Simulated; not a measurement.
In2SbAs, ordered on the zincblende lattice (P-4m2) with 4 atoms a cell at its r2SCAN geometry, run at 2 levels of theory. All values are calculated for a non-magnetic cell, which may be hypothetical.

The r2SCAN input:
```yaml
crystal:
  lattice:
    - [4.4824182357, 0.0, 0.0]
    - [0.0, 4.4824182357, 0.0]
    - [0.0, 0.0, 6.3331211692]
  atoms:
    - { symbol: As, position: [0.0, 0.0, 0.0] }
    - { symbol: In, position: [0.0, 0.5, 0.7668655072] }
    - { symbol: Sb, position: [0.5, 0.5, 0.5] }
    - { symbol: In, position: [0.5, 0.0, 0.2331344928] }
kpoints:
  mp_grid: { grid: [6, 6, 4] }
  band_path:
    path:
      - [0.0, 0.0, 0.0]
      - [0.0, 0.5, 0.0]
      - [0.5, 0.5, 0.0]
      - [0.0, 0.0, 0.5]
      - [0.0, 0.5, 0.5]
      - [0.5, 0.5, 0.5]
    npoints: 1
hamiltonian:
  xc: r2scan
scf:
  occupations: { method: fermi_dirac, width: 0.02 }
  n_extra_bands: 5
output:
  forces: true
  stress: true
  eigenvalues: true
```

Main results, then, where recorded, the levels near the gap in eV from the Fermi energy (columns number the bands from 0), one row a point of the path (Γ, X, M, Z, R, A):
```
Crystal: 4 atoms, lattice volume = 127.246 Å³
Symmetry: 8 space group operations
Space group: P-4m2 (ITA 115)
```
```
Basis set: ecut = 500 eV, 3243 PW (Γ)
Bands: 33, of which v1, the nominal top of the filled ones, is band 28 counted from 1 (27 counted from 0)
k-points: 30 of 144 (time reversal used)
Free energy (F): -22588.508705 eV
Internal energy: -22588.508235 eV  (E = F + TS)
E sigma→0 (E₀):  -22588.508470 eV
Entropy (-TS):   -0.000470 eV (-0.117 meV/atom)
Fermi energy:    7.029199 eV
--- Forces (eV/Å), atoms counted from 1 ---
  atom   1  As      0.00000      0.00000      0.00000
  atom   2  In      0.00000      0.00000      0.00005
  atom   3  Sb      0.00000      0.00000      0.00000
  atom   4  In      0.00000      0.00000    -0.00005
--- Stress (GPa, compression-positive) ---
       -0.004261       0.000000       0.000000
        0.000000      -0.004261       0.000000
        0.000000       0.000000      -0.003791
  P = ⅓ Tr σ = -0.0041 GPa (-0.041 kbar)
```
```tsv
band_23	band_24	band_25	band_26	band_27	band_28	band_29	band_30
-2.383	-2.383	-0.182	-0.072	-0.002	-0.002	1.823	1.863
-4.952	-2.830	-2.716	-1.483	-0.706	2.065	2.896	4.583
-5.921	-2.432	-2.311	-2.311	-2.176	1.550	1.808	1.861
-3.436	-1.830	-1.830	-1.086	-1.086	1.879	2.103	2.682
-5.616	-1.447	-1.049	-1.032	-0.632	0.524	1.318	4.332
-5.794	-2.912	-2.912	-2.797	-2.785	3.918	3.918	4.176
```

r2SCAN gives a gap of zero: filled and empty bands touch at Γ.

**Question.** Another run on the same cell gave
```
Basis set: ecut = 420 eV, 2477 PW (Γ)
Bands: 33, of which v1, the nominal top of the filled ones, is band 28 counted from 1 (27 counted from 0)
k-points: 18 of 64 (time reversal used)
hybrid outer 1: dexx = +1.978e-2 eV, tail = 9.49e-5 eV
hybrid outer 2: dexx = +1.571e-6 eV, tail = 2.96e-8 eV, Δε = 3.59e-3 eV, ΔF = 8.92e-4 eV/Å
Free energy (F): -22550.380696 eV
Internal energy: -22550.379980 eV  (E = F + TS)
E sigma→0 (E₀):  -22550.380338 eV
Entropy (-TS):   -0.000717 eV (-0.179 meV/atom)
Fermi energy:    6.930220 eV
--- Forces (eV/Å), atoms counted from 1 ---
  atom   1  As      0.00000      0.00000      0.00000
  atom   2  In      0.00000      0.00000    -0.03706
  atom   3  Sb      0.00000      0.00000      0.00000
  atom   4  In      0.00000      0.00000      0.03706
--- Stress (GPa, compression-positive) ---
        0.030951       0.000000       0.000000
        0.000000       0.030951       0.000000
        0.000000       0.000000      -0.427432
  P = ⅓ Tr σ = -0.1218 GPa (-1.218 kbar)
```
```tsv
band_23	band_24	band_25	band_26	band_27	band_28	band_29	band_30
-2.562	-2.562	-0.102	-0.046	-0.046	0.029	2.094	2.117
-5.289	-3.004	-2.904	-1.606	-0.791	2.399	3.221	4.948
-6.340	-2.623	-2.469	-2.469	-2.311	1.758	2.045	2.146
-3.678	-1.971	-1.971	-1.184	-1.184	2.212	2.347	3.025
-6.010	-1.570	-1.146	-1.105	-0.715	0.775	1.571	4.659
-6.198	-3.107	-3.107	-3.000	-2.953	4.363	4.363	4.513
```
Which level of theory and mesh gave it?

**Answer.** It is HSE06, judged by the exchange loop and the size of the gap (a near hybrid could fit too), on 4×4×4; the blocks that differ from the first input, but for the band path:
```yaml
kpoints:
  mp_grid: { grid: [4, 4, 4] }
hamiltonian:
  xc: hse06
```
With HSE06 the gap is 0.07 eV and direct, at Γ. (With 0.02 eV of smearing so small a gap leaves both edges partly filled, and it could close between the points sampled.) The mean stress, -0.1 GPa, is small, and the program warns that its thresholds are loose for a hybrid's stress.

Small level splittings and stresses of the hybrids carry the error of their coarser meshes.

Totals of different functionals can't be compared.

No spin-orbit coupling is included; it can move band edges with weight on the heavy atoms by tenths of an eV.

The meshes of the hybrids are coarse, so their gaps aren't converged to the digits shown.

Run times: 5 timed runs behind this (inputs of 4 atoms) took 12 s to 3.2 min of wall time each (median 34 s), on 2 threads (processor not recorded). Of these: r2SCAN single point, 17 s; r2SCAN relaxation, 74 s; HSE06 single point, 3.2 min. Launch command: `dft run input.yaml --threads 2 --pin off --max-ram 2211MiB --backend cpu --events-out ev --progress --plain --runs-dir out`. Each time covers all that its run computed. The program was a development build.
